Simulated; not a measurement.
Method: DFT PBE, scalar-relativistic, plane waves, PAW. All cells share a 420 eV cutoff and Γ-centred k meshes spaced at most about 0.3 Å⁻¹ (about 0.25 or finer for metals, 2π included). No spin polarisation.

Each guess is relaxed in cell and atoms at zero pressure, on a coarse mesh first where it starts far from rest and then on a converged one. The steps can't lower the symmetry of the start, but it can rise. Energies are static (0 K, no zero-point motion).

Two unrelaxed guesses for TiTeW3:

A.

Space group P6/mmm (No. 191). a = 4.385 Å, b = 4.385 Å, c = 6.376 Å, α = 90.00°, β = 90.00°, γ = 120.00°
```tsv
atom	site	symmetry	x	y	z
Ti	1a	6/mmm	0.0000	0.0000	0.0000
Te	1b	6/mmm	0.0000	0.0000	0.5000
W	3f	mmm	0.5000	0.0000	0.0000
```

B.

Space group Pm-3m (No. 221). a = 5.065 Å, b = 5.065 Å, c = 5.065 Å, α = 90.00°, β = 90.00°, γ = 90.00°
| atom | site | symmetry | x | y | z |
| --- | --- | --- | --- | --- | --- |
| Ti | 1b | m-3m | 0.5000 | 0.5000 | 0.5000 |
| Te | 1a | m-3m | 0.0000 | 0.0000 | 0.0000 |
| W | 3c | 4/mm.m | 0.0000 | 0.5000 | 0.5000 |

**Question.** Where do they end, and which end is lower?

**Answer.** A ends lower, by 0.32 eV/atom. A: P6/mmm at 21.2 Å³/atom → P6/mmm at 25.7 Å³/atom; B: Pm-3m at 26.0 Å³/atom → Pm-3m (antiperovskite type) at 20.5 Å³/atom. Counting Ti or W atoms around Te (for each partner element, those within 1.25 times its shortest distance or 1.15 times the sum of covalent radii, where it is the nearest in units of that sum or under 1.3; a plus sign parts groups by distance over the sum of covalent radii), the end of A has Te 2+12 and the end of B has Te 12. End of A. Conventional cell: a = 5.298 Å, c = 5.287 Å. Ti is surrounded by 2 Te at 2.64 Å and 6 W at 2.65 Å; Te is surrounded by 2 Ti at 2.64 Å and 12 W at 3.74 Å; W has 4 W at 2.65 Å and 2 Ti at 2.65 Å. End of B. Conventional cell: a = 4.684 Å. Around Ti lie 6 W at 2.34 Å; Te is surrounded by 12 W at 3.31 Å; around W lie 2 Ti at 2.34 Å, 4 Te at 3.31 Å and 8 W at 3.31 Å.

Ends held by symmetry can be saddle points. Even the lowest of the cells shown lies +1.63 eV/atom against the elements. These runs have no spin–orbit coupling, which can matter for Te and W.

Some structure types and database cells were kept out of the candidates from the start, so a known form may be missing.
